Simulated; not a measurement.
# NaFeAs (P4/nmm): magnetic orders compared, part 2 of 4

Aim: at the geometry relaxed with parallel moments, start NaFeAs (P4/nmm) in several magnetic orders and compare their energies.

DFT PBE, scalar-relativistic, plane waves, PAW. Earlier steps stand in the parts before.

## Step 3: Antiferromagnetic, propagation vector (0, 0, 1/2)

input.yaml

```yaml
crystal:
  lattice:
    - [3.7628667581, 0.0, 0.0]
    - [0.0, 3.7628667581, 0.0]
    - [0.0, 0.0, 15.1277999922]
  atoms:
    - { symbol: Na, position: [0.5, 0.0, 0.3217516248] }
    - { symbol: Na, position: [0.0, 0.5, 0.1782483752] }
    - { symbol: Fe, position: [0.0, 0.0, 0.0], spin: 2.5 }
    - { symbol: Fe, position: [0.5, 0.5, 0.0], spin: 2.5 }
    - { symbol: As, position: [0.5, 0.0, 0.1010099249] }
    - { symbol: As, position: [0.0, 0.5, 0.3989900751] }
    - { symbol: Na, position: [0.5, 0.0, 0.8217516248] }
    - { symbol: Na, position: [0.0, 0.5, 0.6782483752] }
    - { symbol: Fe, position: [0.0, 0.0, 0.5], spin: -2.5 }
    - { symbol: Fe, position: [0.5, 0.5, 0.5], spin: -2.5 }
    - { symbol: As, position: [0.5, 0.0, 0.6010099249] }
    - { symbol: As, position: [0.0, 0.5, 0.8989900751] }
basis:
  ecutwfc: 300
  ecutrho_ratio: 4
kpoints:
  mp_grid: { grid: [4, 4, 1] }
hamiltonian:
  xc: pbe
scf:
  occupations: { method: gaussian, width: 0.05 }
  lower_state_search: "off"
output:
  forces: true
  stress: true
  eigenvalues: true
  populations: true
magnetization:
  spin_polarized: true
```

Run with:

```bash
> dft run input.yaml --threads 2 --pin off --max-ram 5120MiB --backend cpu --events-out ev --progress --plain --runs-dir out
```

The log of the run:

```text
Warning: basis.ecutwfc = 300 eV is below the records' recommended 420 eV, and the density's cutoff is lower with it unless basis.ecutrho_ratio is high enough to keep the records' density cutoff: compare with a run at a higher cutoff
Warning: basis.ecutrho_ratio = 4 (ecutrho = 1200 eV) is below the records' recommended 1680 eV
Warning: RAYON_NUM_THREADS=2 ignored (pool sized by the plan → 2); use --threads N
Engine: dft, x86_64-unknown-linux-gnu
Pseudopotentials: kind: paw
Pseudopotential: Na, paw, valence charge 9, recommended cutoff 420 eV (normal), Na.paw
Pseudopotential: Fe, paw, valence charge 16, recommended cutoff 420 eV (normal), Fe.paw
Pseudopotential: As, paw, valence charge 15, recommended cutoff 420 eV (normal), As.paw
Functional definition: PBE
  parameter kappa = 0.804
  parameter beta = 0.06672455060314922
  exchange = pbe_x(kappa = kappa, mu = beta*pi^2/3)
  correlation = pbe_c(beta = beta)
Crystal: 12 atoms, lattice volume = 214.197 Å³
Basis set: ecut = 300 eV, 2555 PW (Γ), exchange–correlation on 48×48×180 points (8 copies of the dense FFT grid, shifted against one another)
Bands: 102, of which v1, the nominal top of the filled ones, is band 80 counted from 1 (79 counted from 0)
Symmetry: 16 space group operations
Space group: P4/nmm (ITA 129), of the structure as read, at distance tolerance 6.0e-5 Å
Magnetic group: BNS 129.420 (UNI 1080), of the structure as read, at distance tolerance 6.0e-5 Å
k-points: 6 of 16
Non-local potential: Na, projectors of the file, l = 0: 3, l = 1: 2, l = 2: 1
Non-local potential: Fe, projectors of the file, l = 0: 3, l = 1: 2, l = 2: 3, l = 3: 1
Non-local potential: As, projectors of the file, l = 0: 2, l = 1: 2, l = 2: 3, l = 3: 1
PAW form: soft (Blöchl's): semilocal exchange-correlation on the pseudo side does not see the compensation charge
PAW one-centre angular grid: Na, 110 points (default); XC on 64 Gauss nodes
PAW one-centre angular grid: Fe, 590 points (default); XC on 64 Gauss nodes
PAW one-centre angular grid: As, 590 points (default); XC on 64 Gauss nodes
Initial density: superposition of atomic densities (chi_scale 0.1, normalization cell, long waves kept (reshape's long-wave potential 0.24 eV rms))
Starting moments: Σ|m| = 10 μB on 4 of 12 sites
Starting magnetic order: antiferromagnet; a translation exchanges its spin sublattices: spin-degenerate at every k-point
Initial wavefunctions: pseudopotential atomic-orbital guess
Functional: x = pbe(κ = 0.804, μ = 0.2195149727645171), c = pbe(β = 0.06672455060314922)
SCF iter   1: F=—  HF=-43298.247503 eV  |F-HF|=—  |Δ(HF+E_count)|=         —  Δρ=8.77e-2 (↑8.77e-2 ↓8.77e-2)  dr2=6.44e1  dr2_m=5.40e0  M=0.000 μB ∫|m|=6.138 μB  β_m=0.30  ethr=3.10e-3  ⟨swp⟩=4.5  Hψ=1857  notcnv=0  defer=21
preconditioner: auto → Resta (q_TF=auto, 2.599 Å⁻¹)  ε∞=7.0  [insulator: Δε(μ)=0.093 eV  Ē_g=7.769 eV  σ=0.050 eV  W_gap=0.62  n_scr=68 (ndim 8)  ℏωp=19.0 eV  f_vac=0.025  D(μ)=13.60/eV (n_scr^D=132)  ε∞_Penn≈7.0]
spin=Collinear: Resta preconditioning applied to the charge; magnetization (m = ρ↑ − ρ↓) channel mixes plain (no charge-response kernel on spin).
SCF iter   2: F=—  HF=-43296.290908 eV  |F-HF|=—  |Δ(HF+E_count)|=    1.96e0  Δρ=6.11e-2 (↑6.11e-2 ↓6.11e-2)  dr2=2.86e1  dr2_m=3.47e-1  M=0.000 μB ∫|m|=8.649 μB  β_m=1.00  ethr=3.10e-3  ⟨swp⟩=3.0  Hψ=1268  notcnv=0  defer=80
SCF iter   3: F=—  HF=-43293.657946 eV  |F-HF|=—  |Δ(HF+E_count)|=    2.63e0  Δρ=1.51e-2 (↑1.51e-2 ↓1.51e-2)  dr2=1.62e0  dr2_m=3.11e-2  M=0.000 μB ∫|m|=8.379 μB  β_m=0.30  ethr=3.10e-3  ⟨swp⟩=2.5  Hψ=1174  notcnv=0  defer=81
SCF iter   4: F=—  HF=-43293.221360 eV  |F-HF|=—  |Δ(HF+E_count)|=   4.37e-1  Δρ=1.27e-2 (↑1.27e-2 ↓1.27e-2)  dr2=1.15e0  dr2_m=3.35e-2  M=0.000 μB ∫|m|=8.478 μB  β_m=1.00  ethr=1.02e-3  ⟨swp⟩=2.3  Hψ=1213  notcnv=0  defer=77
SCF iter   5: F=—  HF=-43293.146310 eV  |F-HF|=—  |Δ(HF+E_count)|=   7.50e-2  Δρ=7.22e-3 (↑7.22e-3 ↓7.22e-3)  dr2=4.66e-1  dr2_m=1.25e-2  M=0.000 μB ∫|m|=8.389 μB  β_m=0.30  ethr=7.16e-4  ⟨swp⟩=2.2  Hψ=715  notcnv=0  defer=77
SCF iter   6: F=—  HF=-43293.141742 eV  |F-HF|=—  |Δ(HF+E_count)|=   4.57e-3  Δρ=5.33e-3 (↑5.33e-3 ↓5.33e-3)  dr2=7.30e-2  dr2_m=3.91e-2  M=0.000 μB ∫|m|=8.168 μB  β_m=0.30  ethr=2.91e-4  ⟨swp⟩=2.0  Hψ=754  notcnv=0  defer=81
SCF iter   7: F=—  HF=-43293.160793 eV  |F-HF|=—  |Δ(HF+E_count)|=   1.91e-2  Δρ=5.79e-3 (↑5.79e-3 ↓5.79e-3)  dr2=9.95e-3  dr2_m=6.26e-2  M=0.000 μB ∫|m|=7.995 μB  β_m=0.30  ethr=4.56e-5  ⟨swp⟩=2.0  Hψ=651  notcnv=0  defer=81
SCF iter   8: F=—  HF=-43293.179136 eV  |F-HF|=—  |Δ(HF+E_count)|=   1.83e-2  Δρ=5.53e-3 (↑5.53e-3 ↓5.53e-3)  dr2=1.71e-3  dr2_m=5.98e-2  M=0.000 μB ∫|m|=7.890 μB  β_m=0.30  ethr=6.22e-6  ⟨swp⟩=2.0  Hψ=926  notcnv=0  defer=81
SCF iter   9: F=—  HF=-43293.193644 eV  |F-HF|=—  |Δ(HF+E_count)|=   1.45e-2  Δρ=4.84e-3 (↑4.84e-3 ↓4.84e-3)  dr2=4.35e-4  dr2_m=4.60e-2  M=0.000 μB ∫|m|=7.828 μB  β_m=0.30  ethr=1.07e-6  ⟨swp⟩=2.0  Hψ=965  notcnv=0  defer=81
SCF iter  10: F=—  HF=-43293.203462 eV  |F-HF|=—  |Δ(HF+E_count)|=   9.82e-3  Δρ=3.93e-3 (↑3.93e-3 ↓3.93e-3)  dr2=2.15e-4  dr2_m=3.04e-2  M=0.000 μB ∫|m|=7.794 μB  β_m=0.30  ethr=2.72e-7  ⟨swp⟩=2.0  Hψ=1003  notcnv=0  defer=81
SCF iter  11: F=—  HF=-43293.209664 eV  |F-HF|=—  |Δ(HF+E_count)|=   6.20e-3  Δρ=3.20e-3 (↑3.20e-3 ↓3.20e-3)  dr2=1.23e-4  dr2_m=2.01e-2  M=0.000 μB ∫|m|=7.766 μB  β_m=0.30  ethr=1.34e-7  ⟨swp⟩=2.0  Hψ=1044  notcnv=0  defer=81
SCF iter  12: F=—  HF=-43293.213428 eV  |F-HF|=—  |Δ(HF+E_count)|=   3.76e-3  Δρ=2.55e-3 (↑2.55e-3 ↓2.55e-3)  dr2=2.05e-5  dr2_m=1.27e-2  M=0.000 μB ∫|m|=7.746 μB  β_m=0.30  ethr=7.68e-8  ⟨swp⟩=2.0  Hψ=1041  notcnv=0  defer=81
SCF iter  13: F=—  HF=-43293.215743 eV  |F-HF|=—  |Δ(HF+E_count)|=   2.32e-3  Δρ=2.03e-3 (↑2.03e-3 ↓2.03e-3)  dr2=9.29e-6  dr2_m=8.12e-3  M=0.000 μB ∫|m|=7.731 μB  β_m=0.30  ethr=1.28e-8  ⟨swp⟩=2.2  Hψ=1088  notcnv=0  defer=81
Mixer restart at iter 13: flushing history
spin-set hold released at iteration 13 (site moments contracting): the magnetisation degrees of freedom join the quasi-Newton model from the next iteration; the mixer history was flushed
SCF iter  14: F=—  HF=-43293.217157 eV  |F-HF|=—  |Δ(HF+E_count)|=   1.41e-3  Δρ=1.63e-3 (↑1.63e-3 ↓1.63e-3)  dr2=1.16e-5  dr2_m=5.20e-3  M=0.000 μB ∫|m|=7.718 μB  β_m=0.56  ethr=5.81e-9  ⟨swp⟩=2.5  Hψ=1023  notcnv=0  defer=81
SCF iter  15: F=—  HF=-43293.219420 eV  |F-HF|=—  |Δ(HF+E_count)|=   2.26e-3  Δρ=2.60e-4 (↑2.60e-4 ↓2.60e-4)  dr2=7.21e-6  dr2_m=1.30e-4  M=0.000 μB ∫|m|=7.677 μB  β_m=0.75  ethr=5.81e-9  ⟨swp⟩=3.0  Hψ=1442  notcnv=0  defer=81
SCF iter  16: F=—  HF=-43293.219477 eV  |F-HF|=—  |Δ(HF+E_count)|=   5.68e-5  Δρ=9.59e-5 (↑9.59e-5 ↓9.59e-5)  dr2=7.54e-5  dr2_m=2.51e-6  M=0.000 μB ∫|m|=7.667 μB  β_m=0.63  ethr=4.51e-9  ⟨swp⟩=2.2  Hψ=1039  notcnv=0  defer=81
SCF iter  17: F=—  HF=-43293.219332 eV  |F-HF|=—  |Δ(HF+E_count)|=   1.45e-4  Δρ=3.61e-5 (↑3.61e-5 ↓3.61e-5)  dr2=5.18e-6  dr2_m=1.10e-6  M=0.000 μB ∫|m|=7.668 μB  β_m=0.74  ethr=4.51e-9  ⟨swp⟩=2.0  Hψ=1010  notcnv=0  defer=81
SCF iter  18: F=—  HF=-43293.219334 eV  |F-HF|=—  |Δ(HF+E_count)|=   1.85e-6  Δρ=6.20e-6 (↑6.20e-6 ↓6.20e-6)  dr2=8.85e-8  dr2_m=5.89e-8  M=0.000 μB ∫|m|=7.667 μB  β_m=0.70  ethr=6.25e-11  ⟨swp⟩=9.0  Hψ=2745  notcnv=0
SCF iter  19: F=-43293.219334 eV  HF=-43293.219334 eV  |F-HF|=1.82e-9  |Δ(HF+E_count)|=   3.08e-8  Δρ=1.75e-6 (↑1.75e-6 ↓1.75e-6)  dr2=9.34e-9  dr2_m=4.72e-9  M=0.000 μB ∫|m|=7.667 μB  ethr=5.53e-11  ⟨swp⟩=3.7  Hψ=1606  notcnv=0
SCF 1 converged in 19 iterations: F = -43293.219334 eV  dr2 = 9.34e-9
SCF converged after 19 iterations
Magnetization: 0.0000 μB (80.0000 up, 80.0000 down)
Absolute magnetization: 7.6692 μB (∫|ρ↑−ρ↓|, with the PAW one-centre terms)
Spin contamination: 3.6123 ħ² per cell (⟨S²⟩ above its minimum at these occupations)
Per-site moments (μB) at R_I (Å): [(-0.0012191976180844408, 1.1987262382094366), (0.0012191976180842428, 1.1987262382094366), (1.7158542093046898, 0.9998129212025936), (1.71585420930469, 0.9998129212025936), (-0.04507699245039044, 0.9998129212025938), (0.0450769924503896, 0.9998129212025936), (0.001219197618084529, 1.198726238209437), (-0.0012191976180843808, 1.198726238209437), (-1.7158542093046898, 0.9998129212025936), (-1.71585420930469, 0.9998129212025936), (0.045076992450390714, 0.9998129212025936), (-0.04507699245038946, 0.9998129212025936)]
Free energy (F): -43293.219334 eV
Harris-Foulkes:  -43293.219334 eV  (|F-HF|=1.82e-9)
Internal energy: -43293.213698 eV  (E = F + TS)
E sigma→0 (E₀):  -43293.216516 eV
Entropy (-TS):   -0.005636 eV (-0.470 meV/atom)
Fermi energy:    9.917643 eV
--- Per-component energies (eV) ---
  E_band       = -3020.976351
  E_kinetic    = 2307.666342
  E_local      = -28206.440498  (includes V_loc(G=0)·N_el)
  E_nonlocal   = -1300.337456
  E_hartree    = 12907.592378
  E_xc         = -945.487886
  E_vxc        = -1126.374178  (∫ρ·V_xc dr)
  E_paw        = -13899.601227  (= ΣΔE_a)
  E_vpaw       = -510.679152  (= ΣTr[D̂ρ^β])
  E_aug_tail   = 0.011873  (compensation charges beyond the density's cutoff)
  E_ewald      = -14156.617224
  E_smearing   = -0.005636  (= −TS)
  E_closure    = -0.000000  (closes the sum)
  Σ components = -43293.219334   (vs F -43293.219334, Δ=0.00e0)
--- Forces (eV/Å), atoms counted from 1 ---
  atom   1  Na    -0.00000000     0.00000000     0.00534393
  atom   2  Na     0.00000000     0.00000000    -0.00534393
  atom   3  Fe     0.00000000     0.00000000     0.00000000
  atom   4  Fe     0.00000000     0.00000000    -0.00000000
  atom   5  As     0.00000000     0.00000000     0.05720654
  atom   6  As     0.00000000     0.00000000    -0.05720654
  atom   7  Na     0.00000000     0.00000000     0.00534393
  atom   8  Na     0.00000000     0.00000000    -0.00534393
  atom   9  Fe    -0.00000000     0.00000000    -0.00000000
  atom  10  Fe    -0.00000000     0.00000000     0.00000000
  atom  11  As     0.00000000     0.00000000     0.05720654
  atom  12  As     0.00000000     0.00000000    -0.05720654
  max |Σ_I F_I| component: 1.39e-17 eV/Å
--- Stress (GPa, compression-positive) ---
        0.017539       0.000000       0.000000
        0.000000       0.017539       0.000000
        0.000000       0.000000       0.207542
  P = ⅓ Tr σ = 0.0809 GPa (0.809 kbar)
--- Band table (eV; the first three rows and the last of 12) ---
  k-point 0 ↑: bands = ["-78.1633", "-78.1383", "-76.1939", "-76.1668", "-44.3580", "-44.3580", "-44.2506", "-44.2506", "-43.9777", "-43.9495", "-42.5516", "-42.5515", "-42.5475", "-42.5473", "-42.3517", "-42.3517", "-42.2330", "-42.2316", "-42.2316", "-42.2030", "-25.6156", "-25.6152", "-25.6108", "-25.6098", "-25.6042", "-25.6039", "-25.5959", "-25.5950", "-25.5906", "-25.5906", "-25.5897", "-25.5897", "-25.5832", "-25.5832", "-25.5820", "-25.5820", "-25.5693", "-25.5693", "-25.5631", "-25.5631", "-14.4923", "-14.4923", "-14.4889", "-14.4889", "-14.4756", "-14.4728", "-14.4689", "-14.4689", "-14.4682", "-14.4682", "-14.4457", "-14.4441", "-2.3327", "-2.2756", "-1.3582", "-1.2607", "4.5101", "5.0227", "5.0706", "5.9502", "6.1380", "6.1380", "6.7130", "7.1656", "7.1656", "7.6188", "7.6188", "7.7150", "8.1685", "8.2339", "8.2339", "8.4634", "8.4829", "8.5528", "9.1649", "9.3583", "9.3583", "9.4529", "9.7184", "10.1325", "10.7503", "10.7503", "10.9215", "11.0267", "11.2785", "11.8146", "11.8146", "12.6400", "12.6400", "13.3176", "13.5811", "14.2265", "14.3924", "14.7443", "15.0968", "15.2064", "15.2536", "15.4676", "16.2801", "16.2801", "17.2969", "17.2969"]
  k-point 1 ↑: bands = ["-78.1595", "-78.1419", "-76.1898", "-76.1707", "-44.3449", "-44.3427", "-44.2652", "-44.2638", "-43.9723", "-43.9536", "-42.5506", "-42.5506", "-42.5476", "-42.5476", "-42.3368", "-42.3344", "-42.2483", "-42.2475", "-42.2275", "-42.2073", "-25.6144", "-25.6135", "-25.6110", "-25.6101", "-25.6030", "-25.6022", "-25.5962", "-25.5953", "-25.5904", "-25.5903", "-25.5895", "-25.5893", "-25.5831", "-25.5831", "-25.5821", "-25.5820", "-25.5690", "-25.5683", "-25.5628", "-25.5621", "-14.5016", "-14.5011", "-14.4905", "-14.4897", "-14.4868", "-14.4853", "-14.4702", "-14.4700", "-14.4614", "-14.4611", "-14.4444", "-14.4435", "-1.9247", "-1.8768", "-1.1661", "-1.0986", "5.0287", "5.1822", "5.3490", "5.6917", "5.7563", "6.2674", "6.2942", "6.5462", "7.0262", "7.0934", "7.2647", "7.3361", "7.8462", "8.0531", "8.1354", "8.2288", "8.3119", "8.6561", "8.7406", "9.0757", "9.1035", "9.6753", "9.7940", "9.9415", "10.1544", "10.4740", "10.5169", "11.0070", "11.0173", "11.4244", "11.7878", "12.5703", "12.6615", "12.7108", "13.7886", "13.9884", "14.7989", "15.3263", "15.4032", "15.5668", "16.7859", "16.8823", "16.9286", "17.0390", "17.3124", "17.5863"]
  k-point 2 ↑: bands = ["-78.1507", "-78.1507", "-76.1801", "-76.1801", "-44.3051", "-44.3051", "-44.3012", "-44.3012", "-43.9628", "-43.9628", "-42.5488", "-42.5488", "-42.5487", "-42.5487", "-42.2930", "-42.2930", "-42.2888", "-42.2888", "-42.2173", "-42.2173", "-25.6134", "-25.6134", "-25.6089", "-25.6089", "-25.6021", "-25.6021", "-25.5941", "-25.5941", "-25.5908", "-25.5908", "-25.5890", "-25.5890", "-25.5834", "-25.5834", "-25.5818", "-25.5818", "-25.5679", "-25.5679", "-25.5615", "-25.5615", "-14.5101", "-14.5101", "-14.5071", "-14.5071", "-14.4765", "-14.4765", "-14.4740", "-14.4740", "-14.4520", "-14.4520", "-14.4477", "-14.4477", "-1.1807", "-1.1807", "-1.1715", "-1.1715", "4.7603", "4.7603", "4.9578", "4.9578", "6.1350", "6.1350", "6.6893", "6.6893", "6.7598", "6.7598", "7.6257", "7.6257", "7.7368", "7.7368", "7.7864", "7.7864", "8.2097", "8.2097", "9.1155", "9.1155", "9.2379", "9.2379", "9.6808", "9.6808", "9.7396", "9.7396", "10.9851", "10.9851", "11.3858", "11.3858", "11.8893", "11.8893", "12.1284", "12.1284", "13.7754", "13.7754", "14.9724", "14.9724", "15.7524", "15.7524", "16.1913", "16.1913", "17.4188", "17.4188", "17.8446", "17.8446"]
  k-point 5 ↓: bands = ["-78.1505", "-78.1505", "-76.1801", "-76.1801", "-44.3744", "-44.3744", "-44.2384", "-44.2384", "-43.9618", "-43.9618", "-42.5483", "-42.5483", "-42.5481", "-42.5481", "-42.3694", "-42.3694", "-42.2189", "-42.2189", "-42.2165", "-42.2165", "-25.6122", "-25.6122", "-25.6115", "-25.6115", "-25.6001", "-25.6001", "-25.5973", "-25.5973", "-25.5915", "-25.5915", "-25.5886", "-25.5886", "-25.5839", "-25.5839", "-25.5813", "-25.5813", "-25.5678", "-25.5678", "-25.5616", "-25.5616", "-14.5144", "-14.5144", "-14.5118", "-14.5118", "-14.4843", "-14.4843", "-14.4835", "-14.4835", "-14.4552", "-14.4552", "-14.4507", "-14.4507", "-0.6187", "-0.6187", "-0.6096", "-0.6096", "4.7582", "4.7582", "5.0061", "5.0061", "6.5917", "6.5917", "6.8259", "6.8259", "6.9101", "6.9101", "7.4182", "7.4182", "7.4340", "7.4340", "7.6817", "7.6817", "8.0851", "8.0851", "8.3326", "8.3326", "8.4557", "8.4557", "8.5011", "8.5011", "10.0836", "10.0836", "10.0841", "10.0841", "10.4802", "10.4802", "11.1150", "11.1150", "12.8908", "12.8908", "13.4023", "13.4023", "13.5436", "13.5436", "14.6624", "14.6624", "15.0775", "15.0775", "15.3918", "15.3918", "17.6710", "17.6710"]
--- Löwdin populations: 12 sites ---
  site symbol       q [e]    m [muB]
     0     Na      8.4226     0.0009
     1     Na      8.4226    -0.0009
     2     Fe     15.5608     1.7627
     3     Fe     15.5608     1.7627
     4     As     15.7414    -0.0115
     5     As     15.7414     0.0115
     6     Na      8.4226    -0.0009
     7     Na      8.4226     0.0009
     8     Fe     15.5608    -1.7627
     9     Fe     15.5608    -1.7627
    10     As     15.7414     0.0115
    11     As     15.7414    -0.0115
  spilling = 0.006879 (of n_electrons = 160.000000)
```

Wall time 14 s (2 threads of Intel Xeon at 2.50GHz (Skylake/Cascade Lake), shared host); peak memory 0.58 GiB.

Result: volume 17.850 Å³/atom, pressure 0.08 GPa, no gap, moments in the atoms' spheres Fe 1.72, -1.72 μB.

In this order, neighbours among magnetic atoms: 4 of 4 parallel, 4 of 4 parallel (shell by shell, nearest first).

[end of part 2 of 4]
